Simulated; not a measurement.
# RbAl and its competing phases

Computed with DFT PBE, scalar-relativistic, plane waves, PAW. All cells share a 420 eV cutoff and Γ-centred k meshes spaced at most about 0.3 Å⁻¹ (about 0.25 or finer for metals, 2π included). No spin polarisation.

The zero of energy is the elements' standard structures at the same level; no fitted shifts are applied.

Temperature and zero-point effects are left out.

The only competitors are the elements: no database compound of this system was among the rivals.

The candidate was reached from: random cell.

```cif
data_structure
_symmetry_space_group_name_H-M 'P 1'
_symmetry_Int_Tables_number 1
_cell_length_a 6.5105
_cell_length_b 6.5105
_cell_length_c 4.8627
_cell_angle_alpha 90.000
_cell_angle_beta 90.000
_cell_angle_gamma 120.000
_cell_volume 178.50
loop_
_atom_site_label
_atom_site_type_symbol
_atom_site_fract_x
_atom_site_fract_y
_atom_site_fract_z
_atom_site_occupancy
Rb1 Rb 0.33333 0.66667 0.25000 1
Rb2 Rb 0.66667 0.33333 0.75000 1
Al1 Al 0.00000 0.00000 0.25000 1
Al2 Al 0.00000 0.00000 0.75000 1
```

Question: Where does it stand against these competitors?

Answer: Not stable. Its formation energy is 0.267 eV/atom. The lowest competing mixture at this composition is this:

```
phase  space group   source  share of atoms  ΔE_f (eV/atom)
   Rb            -  element          0.5000         -0.0019
   Al            -  element          0.5000           0.000
```

The lowest database cell of Rb (-0.0019) lies slightly below the reference, hence the non-zero entry.

The mixture lies at -0.001 eV/atom, and the candidate lies 0.27 eV/atom above it. The candidate matches no cell in the subsets of the Crystallography Open Database and the Materials Project at hand. The margin is far too high for a likely synthesis.
